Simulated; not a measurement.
Elements on the sites of an ideal zinc blende lattice, at a guessed lattice constant:

```xyz
20
Lattice="2.9503 2.9503 5.9005 -2.9503 -2.9503 5.9005 8.8508 -5.9005 2.9503" Properties=species:S:1:pos:R:3 pbc="T T T"
Be    5.9005   -5.9005    5.9005
Be    8.8508   -2.9503    5.9005
Be    2.9503   -2.9503    5.9005
Be    5.9005    0.0000    5.9005
Mg    5.9005   -2.9503    2.9503
Mg    0.0000    0.0000    0.0000
Mg    2.9503    0.0000    2.9503
Mg    0.0000    0.0000    5.9005
Mg    2.9503    0.0000    8.8508
Zn    5.9005   -2.9503    8.8508
Se    4.4254   -1.4751    7.3756
Se    1.4751   -4.4254    7.3756
Te    4.4254   -4.4254   10.3259
Te    7.3756   -4.4254    7.3756
Te    7.3756   -4.4254   13.2762
Te   -1.4751   -1.4751    7.3756
Te    1.4751   -1.4751   10.3259
Te    4.4254   -4.4254    4.4254
Te    1.4751    1.4751    7.3756
Te    1.4751   -1.4751    4.4254
```

Cell and atoms were relaxed without symmetry on coarser meshes and computed once more. Method: DFT PBE, scalar-relativistic, plane waves, PAW.

Plane waves to 420 eV, a k mesh through Γ of 4×3×2 on the computed 20-atom cell and Gaussian smearing (0.02 eV); no spin polarisation.

The relaxation ran on 2×2×2 (shifted) k points with a smearing of 0.1 eV, from sites shaken by 0.02 Å.

**Question.** What does the relaxation give?

**Answer.** A volume of 27.56 Å³/atom and a gap on the mesh of 1.83 eV. It lies 0.64 eV/atom below the elements' standard states (static lattices, no corrections for gases). The atoms leave their sites by 0.22 Å (root mean square) and 0.36 Å at most, and the cell stretches by up to 1.0 % at fixed volume.

```
CELL_PARAMETERS angstrom
2.99540 2.98452 6.07101
-2.98380 -2.99587 6.07088
9.08779 -6.09933 3.04985
ATOMIC_POSITIONS crystal
Be 0.10301 0.49928 0.78827
Be 0.60498 0.99733 0.78703
Be 0.30265 0.50976 0.41065
Be 0.80362 0.00854 0.41122
Mg 0.20106 0.99334 0.58311
Mg 0.99576 0.99688 0.99718
Mg 0.38295 0.99281 0.21532
Mg 0.50068 0.49542 0.99311
Mg 0.88264 0.49313 0.22119
Zn 0.70251 0.49609 0.58721
Se 0.65332 0.35860 0.41017
Se 0.15327 0.85496 0.40075
Te 0.59499 0.88230 0.59501
Te 0.46722 0.35935 0.78445
Te 0.96054 0.85755 0.79206
Te 0.39871 0.89148 0.98039
Te 0.77347 0.89154 0.22817
Te 0.08465 0.39325 0.59530
Te 0.90143 0.39153 0.98370
Te 0.27885 0.38992 0.22597
```

Spin-orbit coupling is left out, which matters for the bands of heavy elements. An odd mesh misses points on the zone edge, so a gap read on it can be too wide.

Cost: 2 runs of about 8.8 core-minutes in all (earlier runs that led there not counted), on Arm Neoverse V1 (shared hosts).